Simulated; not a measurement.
Input

```yaml
crystal:
  lattice:
    - [2.7788240959, 0.0, 0.0]
    - [-1.3894120479, 2.4065322597, 0.0]
    - [0.0, 0.0, 9.1916520926]
  atoms:
    - { symbol: Ag, position: [0.3333333333, 0.6666666667, 0.25] }
    - { symbol: Ag, position: [0.6666666667, 0.3333333333, 0.75] }
    - { symbol: Ag, position: [1.0, 0.0, 0.0] }
    - { symbol: Ag, position: [1.0, 0.0, 0.5] }
hamiltonian:
  xc: lda
  pseudopotentials:
    kind: paw
    paw:
      Ag: "pseudopotentials/Ag.paw"
basis:
  ecutwfc: 420
  fft_grid_basis: typed
kpoints:
  mp_grid: { grid: [14, 14, 4], shift: [0, 0, 0] }
magnetization:
  spin_polarized: false
scf:
  occupations: { method: fermi_dirac, width: 0.1 }
  lower_state_search: "off"
output:
  stress: true
```

Output

```
Warning: the record states the generating functional pbe (its physics header spells it `PBE`), which answers neither for hamiltonian.xc's functional nor for the lda family's — results may be inconsistent (PPs are generated against a specific XC)
Engine: dft, x86_64-unknown-linux-gnu
Pseudopotentials: kind: paw
Pseudopotential: Ag, paw, valence charge 19, recommended cutoff 420 eV (normal) 
Functional definition: SPW92
  exchange = slater_x
  correlation = pw_c
Crystal: 4 atoms, lattice volume = 61.468 Å³
Basis set: ecut = 420 eV, 1195 PW (Γ)
Bands: 43, of which v1, the nominal top of the filled ones, is band 38 counted from 1 (37 counted from 0)
Symmetry: 24 space group operations
Space group: P63/mmc (ITA 194), of the structure as read, at distance tolerance 3.9e-5 Å
k-points: 72 of 784
Non-local potential: Ag, projectors of the file, l = 0: 3, l = 1: 2, l = 2: 2, l = 3: 1
PAW form: soft (Blöchl's): semilocal exchange-correlation on the pseudo side does not see the compensation charge
PAW frozen core: Ag, regenerated for the run's functional, and the local potential with it (the file was generated under x = pbe(κ = 0.804, μ = 0.2195149727645171), c = pbe(β = 0.06672455060314922))
PAW one-centre angular grid: Ag, 590 points (default); XC on 64 Gauss nodes
Initial density: superposition of atomic densities (neutral atoms: chi_scale 0, normalization atom), corrected by the library's trained network
Initial wavefunctions: pseudopotential atomic-orbital guess
Functional: x = slater, c = lda
SCF iter   1: F=—  HF=-29832.585858 eV  |F-HF|=—  |Δ(HF+E_count)|=         —  Δρ=1.44e-2  dr2=1.04e-1  ethr=1.77e-3  ⟨swp⟩=5.3  Hψ=9408  notcnv=0
SCF iter   2: F=—  HF=-29832.556962 eV  |F-HF|=—  |Δ(HF+E_count)|=   2.89e-2  Δρ=4.64e-3  dr2=7.95e-3  ethr=1.37e-4  ⟨swp⟩=2.2  Hψ=5362  notcnv=0  defer=1
SCF iter   3: F=—  HF=-29832.554474 eV  |F-HF|=—  |Δ(HF+E_count)|=   2.49e-3  Δρ=1.72e-3  dr2=5.80e-4  ethr=1.05e-5  ⟨swp⟩=2.0  Hψ=4111  notcnv=0  defer=1
SCF iter   4: F=—  HF=-29832.554353 eV  |F-HF|=—  |Δ(HF+E_count)|=   1.21e-4  Δρ=1.46e-4  dr2=7.68e-6  ethr=7.63e-7  ⟨swp⟩=2.1  Hψ=5092  notcnv=0  defer=1
SCF iter   5: F=—  HF=-29832.554364 eV  |F-HF|=—  |Δ(HF+E_count)|=   1.09e-5  Δρ=3.47e-5  dr2=1.29e-6  ethr=1.01e-8  ⟨swp⟩=2.1  Hψ=5828  notcnv=0  defer=1
SCF iter   6: F=—  HF=-29832.554364 eV  |F-HF|=—  |Δ(HF+E_count)|=   2.45e-7  Δρ=1.54e-5  dr2=2.31e-7  ethr=1.70e-9  ⟨swp⟩=2.3  Hψ=4595  notcnv=0  defer=1
SCF iter   7: F=-29832.554364 eV  HF=-29832.554364 eV  |F-HF|=1.42e-8  |Δ(HF+E_count)|=   7.29e-8  Δρ=3.35e-6  dr2=1.72e-8  ethr=1.32e-10  ⟨swp⟩=4.0  Hψ=10256  notcnv=0
SCF 1 converged in 7 iterations: F = -29832.554364 eV  dr2 = 1.72e-8
SCF converged after 7 iterations
Free energy (F): -29832.554364 eV
Harris-Foulkes:  -29832.554364 eV  (|F-HF|=1.42e-8)
Internal energy: -29832.516719 eV  (E = F + TS)
E sigma→0 (E₀):  -29832.535542 eV
Entropy (-TS):   -0.037644 eV (-9.411 meV/atom)
Fermi energy:    19.405222 eV
--- Per-component energies (eV) ---
  E_band       = -795.244675
  E_kinetic    = 2116.721878
  E_local      = -8137.893987  (includes V_loc(G=0)·N_el)
  E_nonlocal   = 344.230098
  E_hartree    = 3738.242704
  E_xc         = -739.126404
  E_vxc        = -944.187668  (∫ρ·V_xc dr)
  E_paw        = -15079.936757  (= ΣΔE_a)
  E_vpaw       = -1650.597062  (= ΣTr[D̂ρ^β])
  E_aug_tail   = 0.000954  (compensation charges beyond the density's cutoff)
  E_ewald      = -12077.654436
  E_core_change = 2.899230  (= ΣΔE_core)
  E_smearing   = -0.037644  (= −TS)
  E_closure    = -0.000000  (closes the sum)
  Σ components = -29832.554364   (vs F -29832.554364, Δ=0.00e0)
--- Stress (GPa, compression-positive) ---
        7.272043       0.000000       0.000000
       -0.000000       7.272043       0.000000
        0.000000       0.000000       5.254074
  P = ⅓ Tr σ = 6.5994 GPa (65.994 kbar)
```

The run behind this (4 atoms in its input) took 2.1 s of wall time on 2 threads (processor not recorded). The program was a development build.
